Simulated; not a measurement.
The calculation used an electronic-structure code, DFT PBE, scalar-relativistic, plane waves, PAW. All cells share a 420 eV cutoff and Γ-centred k meshes spaced about 0.3 Å⁻¹ or finer (0.25 for metals, 2π included). No spin polarisation.

These are static total energies at zero pressure.

Compare these two cells of Ir4Pt, each relaxed at this level.

A.

Space group P6/mmm (No. 191). a = 4.317 Å, b = 4.317 Å, c = 5.320 Å, α = 90.00°, β = 90.00°, γ = 120.00°
| atom | site | symmetry | x | y | z |
| --- | --- | --- | --- | --- | --- |
| Ir | 4h | 3m. | 0.3333 | 0.6667 | 0.7660 |
| Pt | 1b | 6/mmm | 0.0000 | 0.0000 | 0.5000 |

B.

Space group I4/mmm (No. 139). a = 6.392 Å, b = 6.392 Å, c = 3.837 Å, α = 90.00°, β = 90.00°, γ = 90.00°
```tsv
atom	site	symmetry	x	y	z
Ir	8i	m2m.	0.7962	0.5000	0.5000
Pt	2b	4/mmm	0.0000	0.0000	0.5000
```

Task: Which would you expect to be lower, and how large is the difference?

Result: B is lower, by 269 meV/atom. A has space group P6/mmm (No. 191), 17.2 Å³/atom and no gap on its mesh; B has space group I4/mmm (No. 139), 15.7 Å³/atom and no gap. Counting all near atoms (those within 1.25 times the shortest distance at each site; a plus sign parts nearer from farther groups), A has Ir 4+4, Pt 12 and B has Ir 9, Pt 8. The denser one is the lower, and pressure would at first widen the difference. Even the lower one lies +0.26 eV/atom against the reference forms of the elements (uncorrected), so neither is stable at this level. Both come from trial cells of a structure search, whose lowest cell (P-3m1, 14.7 Å³/atom) lies 196 meV/atom below the lower of the two.

Spin–orbit coupling, which can matter for Ir and Pt, is left out. Trial moments fell under 0.15 μB along the way in P6/mmm and I4/mmm; another start might hold them. Cells relaxed within their symmetry can be saddle points. Some types were kept out of the candidates beforehand, so the set may lack a known form.

Wall-clock times with 5 atoms in the input, where recorded: PBE single point (2 runs), 12 to 14 s each; PBE cell relaxation (3 runs), 52 to 65 s each. They ran on one thread of Intel Xeon Platinum 8488C (Sapphire Rapids). Launch command: `dft run input.yaml --threads 1 --pin off --max-ram 2560MiB --backend cpu --events-out ev --progress --plain --runs-dir out`. Each time covers all that its run computed. The hosts were shared with other jobs. The program was a development build.
